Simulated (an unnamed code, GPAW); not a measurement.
# methoxybenzenedithiol between two Ir chains: relaxation, then transmission at several levels

Wanted: T(E) of methoxybenzenedithiol between two Ir chains at a relaxed geometry in two programs, beside the unrelaxed structure.

Method: unnamed-code plane waves; relaxation of the junction with the lead ends held; PAW set soft_1, in the first sound run; inputs show where later runs differ, in GPAW 26.7.0 and the unnamed code.

Report form: the programs' logs are mostly left out.

## 1. The starting structure

The cell holds 32 atoms: 16 Ir, 2 S, 6 H, 7 C and 1 O. Cell: a = 12.815 Å, b = 9.340 Å, c = 43.627 Å, α = 90.0°, β = 90.0°, γ = 90.0°. Regions: left lead, 8 atoms (8 Ir); channel, 16 atoms (2 S, 6 H, 7 C and 1 O); right lead, 8 atoms (8 Ir). Vacuum lies along a and b. The structure is stacked along c, and the current runs across the ab planes.

## 2. Relaxation

Transmission follows bond lengths closely, so the atoms between the held lead ends are relaxed first, from a slightly shaken start that lets symmetry break.

input.yaml reads:

```yaml
crystal:
  lattice:
    - [12.8154943041, 0.0, 0.0]
    - [0.0, 9.3397266693, 0.0]
    - [0.0, 0.0, 43.6267348927]
  atoms:
    - { symbol: Ir, position: [0.5, 0.5, 0.0263599832] }
    - { symbol: Ir, position: [0.5, 0.5, 0.0790799497] }
    - { symbol: Ir, position: [0.5, 0.5, 0.1317999161] }
    - { symbol: Ir, position: [0.5, 0.5, 0.1845198826] }
    - { symbol: Ir, position: [0.5, 0.5, 0.237239849] }
    - { symbol: Ir, position: [0.5, 0.5, 0.2899598155] }
    - { symbol: Ir, position: [0.5021282329, 0.5024135502, 0.3426622204] }
    - { symbol: Ir, position: [0.5015274611, 0.4979090812, 0.3941416947] }
[... 20 atom lines left out ...]
    - { symbol: Ir, position: [0.5, 0.5, 0.8154801174] }
    - { symbol: Ir, position: [0.5, 0.5, 0.8682000839] }
    - { symbol: Ir, position: [0.5, 0.5, 0.9209200503] }
    - { symbol: Ir, position: [0.5, 0.5, 0.9736400168] }
kpoints:
  mp_grid: { grid: [1, 1, 2] }
hamiltonian:
  xc: pbe
  pseudopotentials: { kind: paw, paw: { folder: soft_1 } }
scf:
  occupations: { method: fermi_dirac, width: 0.1 }
relax:
  f_tol: 0.03
  max_steps: 80
  constraints: [{ sites: [0, 1, 2, 3, 4, 5, 26, 27, 28, 29, 30, 31] }]
```

The run is started by

```console
$ dft run input.yaml --threads 4 --pin off --max-ram 8192MiB --backend cpu --events-out ev --progress --plain --runs-dir out
```

It took 13 min on 4 threads of Arm Neoverse V1, shared host; peak memory 5.9 GiB.

This run has no spin polarisation, although Ir can carry a moment.

The steps of the relaxation:

| step | energy less that of the first step (eV) | largest force component (eV/Å) |
| --- | --- | --- |
| 1 | 0.0000 | 7.0232 |
| 2 | -0.9652 | 2.7835 |
| 3 | -1.3610 | 0.5948 |
| 4 | -1.6220 | 0.5127 |
| 5 | -1.8716 | 0.3774 |
| 6 | -2.0737 | 0.5151 |
| 7 | -2.2242 | 0.3703 |
| 8 | -2.3353 | 0.2022 |
| 9 | -2.3540 | 0.6860 |
| 10 | -2.3669 | 0.0875 |
| 11 | -2.3705 | 0.0241 |
| 12 | -2.3729 | 0.0533 |
| 13 | -2.3752 | 0.0794 |
| 14 | -2.3767 | 0.0884 |
| 15 | -2.3782 | 0.0431 |
| 16 | -2.3783 | 0.0696 |
| 17 | -2.3791 | 0.0245 |
| 18 | -2.3791 | 0.0245 |

The atoms that moved most (Å):

| atom | dx | dy | dz | length |
| --- | --- | --- | --- | --- |
| Ir7 | -1.087 | 0.131 | -0.240 | 1.121 |
| Ir26 | 1.080 | -0.064 | 0.201 | 1.100 |
| H10 | 0.200 | -0.900 | 0.218 | 0.947 |
| S9 | 0.073 | -0.894 | -0.121 | 0.905 |
| H16 | -0.234 | -0.654 | 0.420 | 0.812 |
| C12 | 0.027 | -0.744 | 0.125 | 0.755 |
| H20 | -0.390 | -0.142 | -0.611 | 0.739 |
| H24 | -0.577 | 0.107 | -0.446 | 0.738 |

This step gave:

- free energy: -195152.9645 eV
- smearing term TS: 1.544 eV
- symmetry operations: 1

The relaxation lowered the energy of the cell by 2.38 eV.

## 3. Plane-wave reference (PBE)

Plane waves give the reference curve, free of the bias of atom-centred orbitals.

This step: unnamed-code plane waves; Landauer transmission by layers, zero bias; PAW set soft_1 (unnamed code).

input.yaml reads:

```yaml
crystal:
  lattice:
    - [12.8154943041, 0.0, 0.0]
    - [0.0, 9.3397266693, 0.0]
    - [0.0, 0.0, 43.6267348927]
  atoms:
    - { symbol: Ir, position: [0.5, 0.5, 0.0263599832] }
    - { symbol: Ir, position: [0.5, 0.5, 0.0790799497] }
    - { symbol: Ir, position: [0.5, 0.5, 0.1317999161] }
    - { symbol: Ir, position: [0.5, 0.5, 0.1845198826] }
    - { symbol: Ir, position: [0.5, 0.5, 0.237239849] }
    - { symbol: Ir, position: [0.5, 0.5, 0.2899598155] }
    - { symbol: Ir, position: [0.4172735441, 0.5164715724, 0.3371581804] }
    - { symbol: Ir, position: [0.4862697301, 0.5056602161, 0.3856706516] }
[... 20 atom lines left out ...]
    - { symbol: Ir, position: [0.5, 0.5, 0.8154801174] }
    - { symbol: Ir, position: [0.5, 0.5, 0.8682000839] }
    - { symbol: Ir, position: [0.5, 0.5, 0.9209200503] }
    - { symbol: Ir, position: [0.5, 0.5, 0.9736400168] }
kpoints:
  mp_grid: { grid: [1, 1, 2] }
hamiltonian:
  xc: pbe
  pseudopotentials: { kind: paw, paw: { folder: soft_1 } }
scf:
  occupations: { method: fermi_dirac, width: 0.1 }
output:
  transmission:
    leads: [[0, 1]]
    e_range: [-2, 2]
    de: 0.025
    kmesh: [1, 1]
    reduced_basis: true
  write_potential: true
  write_density: true
  volumetric_format: npy
  elf: true
```

The job ended after 3.1 h (4 threads; peak memory 6.3 GiB; 11 h of CPU time).

This step gave:

| Property | Result |
| --- | --- |
| free energy | -195152.9643 eV |
| lead level | 0 eV from the Fermi level |
| transmission at the Fermi level (one spin) | 0.9854 |
| open channels of the lead at the Fermi level (one spin) | 6 |
| step of the potential along the lead | 13.2 meV |
| offset of the lead | 0 Å |
| filling of the lead less its bulk value, in size | 8.2 meV |
| conductance | 0.9773 G₀ |

One spin. Transmission, zone mean against energy, zero at the Fermi level:

| energy (eV) | transmission, zone mean |
| --- | --- |
| -2.000 | 0.870 |
| -1.800 | 0.908 |
| -1.750 | 0.920 |
| -1.600 | 0.413 |
| -1.400 | 0.0781 |
| -1.250 | 0.806 |
| -1.200 | 0.478 |
| -1.000 | 0.0543 |
| -0.800 | 0.143 |
| -0.600 | 0.206 |
| -0.400 | 0.410 |
| -0.200 | 0.954 |
| -0.125 | 1.00 |
| 0.000 | 0.985 |
| 0.200 | 0.760 |
| 0.350 | 1.00 |
| 0.400 | 0.975 |
| 0.600 | 0.851 |
| 0.800 | 0.0548 |
| 1.000 | 0.00880 |
| 1.200 | 0.00308 |
| 1.400 | 0.00166 |
| 1.600 | 0.00115 |
| 1.800 | 8.8e-4 |
| 2.000 | 4.5e-4 |

One spin. Table of open channels, zone mean by energy, zero at the Fermi level:

energy (eV), open channels, zone mean and a bar from the least value:
```
   -2.000       3.00 
   -1.900       4.00 ##########
   -1.800       4.00 ##########
   -1.700       4.00 ##########
   -1.600       4.00 ##########
   -1.500       4.00 ##########
   -1.400       6.00 ##############################
   -1.300       6.00 ##############################
   -1.200       6.00 ##############################
   -1.100       6.00 ##############################
   -1.000       6.00 ##############################
   -0.900       6.00 ##############################
   -0.800       6.00 ##############################
   -0.700       6.00 ##############################
   -0.600       6.00 ##############################
   -0.500       6.00 ##############################
   -0.400       6.00 ##############################
   -0.300       6.00 ##############################
   -0.200       6.00 ##############################
   -0.100       6.00 ##############################
    0.000       6.00 ##############################
    0.100       4.00 ##########
    0.200       4.00 ##########
    0.300       4.00 ##########
    0.400       4.00 ##########
    0.500       4.00 ##########
    0.600       4.00 ##########
    0.700       4.00 ##########
    0.800       4.00 ##########
    0.900       4.00 ##########
    1.000       3.00 
    1.100       3.00 
    1.200       3.00 
    1.300       3.00 
    1.400       3.00 
    1.500       3.00 
    1.600       3.00 
    1.700       3.00 
    1.800       3.00 
    1.900       3.00 
    2.000       3.00
```

Crystal 0, spin -, k parallel (0, 0); distinct values, listed up to 1.5 1/Å. Table of Im kz of the slowest decaying states by energy, zero at the Fermi level:

| energy (eV) | decay 1 (Å⁻¹) | decay 2 (Å⁻¹) | decay 3 (Å⁻¹) | decay 4 (Å⁻¹) |
| --- | --- | --- | --- | --- |
| -2.000 | 0.0203 | 0.549 | 0.549 | 1.31 |
| -1.800 | 0.446 | 0.446 | 1.29 | 1.31 |
| -1.600 | 0.301 | 0.302 | 1.27 | 1.29 |
| -1.400 | 1.25 | 1.27 | 1.34 | 1.42 |
| -1.200 | 1.23 | 1.25 | 1.32 | 1.40 |
| -1.000 | 1.21 | 1.23 | 1.30 | 1.38 |
| -0.800 | 1.18 | 1.21 | 1.28 | 1.36 |
| -0.600 | 1.16 | 1.18 | 1.26 | 1.34 |
| -0.400 | 1.14 | 1.16 | 1.24 | 1.32 |
| -0.200 | 1.12 | 1.14 | 1.21 | 1.30 |
| 0.000 | 1.09 | 1.12 | 1.19 | 1.28 |
| 0.200 | 0.245 | 0.245 | 1.07 | 1.09 |
| 0.400 | 0.368 | 0.368 | 1.04 | 1.07 |
| 0.600 | 0.451 | 0.451 | 1.02 | 1.05 |
| 0.800 | 0.515 | 0.994 | 1.02 | 1.10 |
| 1.000 | 0.101 | 0.567 | 0.968 | 0.996 |
| 1.200 | 0.200 | 0.610 | 0.942 | 0.971 |
| 1.400 | 0.260 | 0.648 | 0.648 | 0.915 |
| 1.600 | 0.305 | 0.681 | 0.888 | 0.919 |
| 1.800 | 0.341 | 0.709 | 0.709 | 0.860 |
| 2.000 | 0.372 | 0.735 | 0.735 | 0.831 |

Crystal 0, spin -, k parallel (0, 0). Re kz of states that move upwards against energy, zero at the Fermi level:

| energy (eV) | channel 1 (Å⁻¹) | channel 2 (Å⁻¹) | channel 3 (Å⁻¹) | channel 4 (Å⁻¹) | channel 5 (Å⁻¹) | channel 6 (Å⁻¹) |
| --- | --- | --- | --- | --- | --- | --- |
| -2.000 | -0.681 | -0.680 | 0.707 | - | - | - |
| -1.800 | -0.648 | -0.647 | 0.261 | 0.724 | - | - |
| -1.600 | -0.616 | -0.615 | 0.371 | 0.741 | - | - |
| -1.400 | -0.585 | -0.584 | 0.154 | 0.154 | 0.456 | 0.759 |
| -1.200 | -0.555 | -0.554 | 0.382 | 0.382 | 0.529 | 0.777 |
| -1.000 | -0.525 | -0.524 | 0.528 | 0.528 | 0.592 | 0.796 |
| -0.800 | -0.495 | -0.494 | 0.649 | 0.652 | 0.653 | 0.817 |
| -0.600 | -0.466 | -0.465 | 0.699 | 0.769 | 0.769 | 0.842 |
| -0.400 | -0.437 | -0.436 | 0.743 | 0.871 | 0.888 | 0.888 |
| -0.200 | -0.408 | -0.407 | 0.778 | 0.908 | 1.02 | 1.02 |
| 0.000 | -0.380 | -0.379 | 0.807 | 0.952 | 1.21 | 1.21 |
| 0.200 | -0.351 | -0.350 | 0.830 | 1.00 | - | - |
| 0.400 | -0.322 | -0.321 | 0.850 | 1.06 | - | - |
| 0.600 | -0.293 | -0.292 | 0.869 | 1.13 | - | - |
| 0.800 | -0.263 | -0.262 | 0.886 | 1.22 | - | - |
| 1.000 | -0.233 | -0.232 | 0.902 | - | - | - |
| 1.200 | -0.202 | -0.200 | 0.918 | - | - | - |
| 1.400 | -0.169 | -0.168 | 0.934 | - | - | - |
| 1.600 | -0.135 | -0.134 | 0.949 | - | - | - |
| 1.800 | -0.0974 | -0.0955 | 0.964 | - | - | - |
| 2.000 | -0.0492 | -0.0464 | 0.980 | - | - | - |

The electrostatic potential energy of an electron (with the applied field's), less the Fermi level, planar mean oscillates, so the rows of the table below give means over windows of 2.18 Å about each position, cut where the curve ends. Its first 14 maxima inside the range that stand out by 2 % of the span (Å: eV): 2.3: 5.41, 4.7: 5.39, 6.8: 5.37, 9.2: 5.32, 11.5: 5.23, 13.7: 4.89, 15.7: 4.87, 17.9: 4.77, 19.6: 4.46, 21.5: 3.55, 25.7: 4.61, 27.9: 4.79, 30.0: 4.87, 32.1: 5.21. Its first 14 minima: 1.2: 4.13, 3.5: 4.12, 5.8: 4.11, 8.0: 4.08, 10.3: 4.00, 12.7: 3.87, 14.7: 3.76, 16.9: 3.71, 18.9: 4.08, 20.6: 3.44, 23.1: 2.65, 26.8: 3.61, 28.9: 3.72, 31.0: 3.84.

The electrostatic potential energy of an electron (with the applied field's), less the Fermi level, planar mean by z; means over each step:

z (Å), electrostatic potential energy of an electron (with the applied field's), less the Fermi level, planar mean (eV) and a bar from the least value:
```
     1.09       4.73 ##############################
     3.27       4.72 ##############################
     5.45       4.72 ##############################
     7.63       4.70 #############################
     9.81       4.65 #############################
    11.99       4.56 ###########################
    14.17       4.30 ######################
    16.35       4.26 #####################
    18.53       4.37 #######################
    20.71       3.73 ###########
    22.89       3.10 
    25.07       4.02 #################
    27.25       4.17 ####################
    29.43       4.26 #####################
    31.61       4.53 ##########################
    33.79       4.63 ############################
    35.97       4.69 #############################
    38.15       4.71 ##############################
    40.33       4.72 ##############################
    42.51       4.69 #############################
```

The valence density, planar mean oscillates, so the rows of the table below give means over windows of 2.33 Å about each position, cut where the curve ends. Its first 14 maxima inside the range that stand out by 2 % of the span (Å: e/Å³): 1.2: 0.122, 3.5: 0.122, 5.8: 0.121, 8.0: 0.122, 10.3: 0.122, 12.7: 0.122, 14.7: 0.122, 16.9: 0.123, 18.6: 0.0319, 21.2: 0.0649, 23.8: 0.105, 26.8: 0.124, 28.9: 0.122, 31.0: 0.122. Its first 14 minima: 2.3: 0.0188, 4.7: 0.0189, 6.8: 0.0191, 9.2: 0.0188, 11.5: 0.0190, 13.7: 0.0242, 15.7: 0.0230, 17.9: 0.0212, 19.6: 0.0272, 21.8: 0.0581, 25.7: 0.0231, 27.8: 0.0231, 30.0: 0.0237, 32.1: 0.0190.

Valence density, planar mean against z; means over each step:

z (Å), valence density, planar mean (e/Å³) and a bar from the least value:
```
     1.17      0.061 #################
     3.50      0.061 #################
     5.83      0.061 #################
     8.16      0.061 #################
    10.48      0.061 #################
    12.82      0.063 ##################
    15.14      0.066 ####################
    17.48      0.061 #################
    19.80      0.040 
    22.13      0.069 #######################
    24.46      0.067 #####################
    26.80      0.063 ##################
    29.12      0.064 ###################
    31.45      0.062 #################
    33.79      0.062 #################
    36.12      0.062 #################
    38.45      0.062 #################
    40.77      0.062 #################
    43.10      0.078 ##############################
```

Valence density in the ca plane at fractional y = 0.502, with atoms of Ir and S and H and C and O within 0.2 Å of it. It is the smooth field of the valence electrons, not physical close to the nuclei.

Values in e/Å³, 13 rows by 16 columns, each cell a mean:
```
0.0 0.0 0.0 0.0 0.0 0.0 0.0 0.0 0.0 0.0 0.0 0.0 0.0 0.0 0.0 0.0
0.0 0.0 0.0 0.0 0.0 0.0 0.0 0.0 0.0 0.0 0.0 0.0 0.0 0.0 0.0 0.0
0.0 0.0 0.0 0.0 0.0 0.0 0.0 0.0 0.0 0.0 0.0 0.0 0.0 0.0 0.0 0.0
0.0 0.0 0.0 0.0 0.0 0.4 0.1 0.0 0.1 0.0 0.0 0.0 0.0 0.0 0.0 0.0
0.0 0.0 0.1 0.9 0.6 1.4 0.4 0.5 0.7 0.2 0.1 0.7 2.2 0.2 0.1 0.0
0.9 0.1 0.1 1.0 1.6 1.4 1.5 1.1 0.9 1.5 2.6 2.5 6.8 1.1 1.9 0.5
6.4 0.6 0.5 1.3 1.1 0.4 1.6 0.4 0.3 3.0 5.9 0.6 0.7 1.9 7.4 1.4
1.6 0.9 0.9 0.9 1.5 1.6 1.6 1.4 0.1 0.2 0.4 0.1 0.0 0.2 0.9 0.3
0.1 0.3 0.5 0.1 1.0 0.6 0.9 3.2 0.2 0.0 0.0 0.0 0.0 0.0 0.0 0.0
0.0 0.0 0.0 0.0 0.1 0.1 1.0 1.1 0.2 0.0 0.0 0.0 0.0 0.0 0.0 0.0
0.0 0.0 0.0 0.0 0.0 0.0 0.4 0.5 0.2 0.0 0.0 0.0 0.0 0.0 0.0 0.0
0.0 0.0 0.0 0.0 0.0 0.0 0.0 0.0 0.0 0.0 0.0 0.0 0.0 0.0 0.0 0.0
0.0 0.0 0.0 0.0 0.0 0.0 0.0 0.0 0.0 0.0 0.0 0.0 0.0 0.0 0.0 0.0
```
Columns run along c (16.0 Å, from fractional 0.38 to 0.75 of the cell), rows up along a (12.8 Å). Atoms in or near the plane, at fractional coordinates: Ir at (0.39, 0.49), S at (0.43, 0.41), H at (0.46, 0.63), C at (0.47, 0.47), C at (0.48, 0.58), C at (0.49, 0.40), C at (0.51, 0.61), H at (0.51, 0.69), C at (0.52, 0.43), C at (0.53, 0.54), O at (0.55, 0.36), S at (0.57, 0.59), Ir at (0.61, 0.51), Ir at (0.66, 0.58) and more.

ELF in the ca plane at fractional y = 0.502, with atoms of Ir and S and H and C and O within 0.2 Å of it. It is the smooth field of the valence electrons, not physical close to the nuclei.

Ten even steps from '0' (0.00 × 1e-1) to '9' (9.97 × 1e-1), each cell a mean:
```
00000000000000000000000000000000000000000000
00000000000000000000000000000000000000000000
00000000000000000000000000000000000000000000
00000000000000000000000000000000000000000000
00000000000354100000000000000000000000000000
00001110001799610024310000000011000000000000
00015763002999930267751000001122110000000000
00028998313899820489973101111223221100000001
00028999745567511588775223322355422222221112
10004898358516755641166334433555533433333223
11100156446558626874585355443555533455433355
23532357862015545655653554543444433555533554
36766761364235786201222455522443323555533455
57415875785585144332001234421222112344222344
56446632552476477688400123321000012222112233
37999611589742256677400012210000001111101111
25888401899820146642000000000000000000000000
02565101697203774466541000000000000000000000
00121000120026896799996100000000000000000000
00000000000025775589998300000000000000000000
00000000000001221136886300000000000000000000
00000000000000000001232100000000000000000000
00000000000000000000000000000000000000000000
00000000000000000000000000000000000000000000
```
Columns run along c (16.0 Å, from fractional 0.41 to 0.78 of the cell), rows up along a (12.8 Å). Atoms in or near the plane, at fractional coordinates: S at (0.43, 0.41), H at (0.46, 0.63), C at (0.47, 0.47), C at (0.48, 0.58), C at (0.49, 0.40), C at (0.51, 0.61), H at (0.51, 0.69), C at (0.52, 0.43), C at (0.53, 0.54), O at (0.55, 0.36), S at (0.57, 0.59), Ir at (0.61, 0.51), Ir at (0.66, 0.58), Ir at (0.71, 0.50) and more.

Electrostatic potential energy in the ca plane at fractional y = 0.502, with atoms of Ir and S and H and C and O within 0.2 Å of it. With pseudopotentials it is smooth inside the atoms' cores, unlike the true potential.

Ten even steps from '0' (-59 eV) to '9' (2 eV), each cell a mean:
```
99999999999999999999999999999999999999999999
99999999999999999999999999999999999999999999
99999999999999999999999999999999999999999999
99999999999999999999999999999999999999999999
99999999999999999999999999999999999999999999
99999999999999999999999999999999999999999999
99999999999999999999999999999878999999999999
99999999999999999999999889999746999998999999
99999999999999999999999547786326899743479999
99988999999999999999999862134004777423258888
87422589999997556899999972137664114632366311
74000168888973000489999853578985115888884000
75100266323662000377557610278874368999986200
98755773000276324763223653443540037899999877
99999984000489999973224788710364443379999999
99999998656899999998678999855788852269999999
99999999999999999999999999857999875689999999
99999999999999999999999999999999721489999999
99999999999999999999999999999999754677999999
99999999999999999999999999999999988988999999
99999999999999999999999999999999999999999999
99999999999999999999999999999999999999999999
99999999999999999999999999999999999999999999
99999999999999999999999999999999999999999999
```
Columns run along c (16.0 Å, from fractional 0.26 to 0.63 of the cell; values clipped at the 3rd and 97th percentile), rows up along a (12.8 Å). Atoms in or near the plane, at fractional coordinates: Ir at (0.29, 0.50), Ir at (0.34, 0.42), Ir at (0.39, 0.49), S at (0.43, 0.41), H at (0.46, 0.63), C at (0.47, 0.47), C at (0.48, 0.58), C at (0.49, 0.40), C at (0.51, 0.61), H at (0.51, 0.69), C at (0.52, 0.43), C at (0.53, 0.54), O at (0.55, 0.36), S at (0.57, 0.59) and more.

T at the Fermi level is 0.985 of 6 open channels a spin, without spin-orbit coupling, which is large for these atoms.

[end of part 1 of 3]

[Logs are printed without paths, hosts, clocks, repeated set-up lines and the standing remarks that a program may print on its own settings, such as how far it seeks lower states.]

[Hosts, paths, dates, database ids (printed as entryN), source tags and the programs' standing remarks are cut or masked in the printed files.]
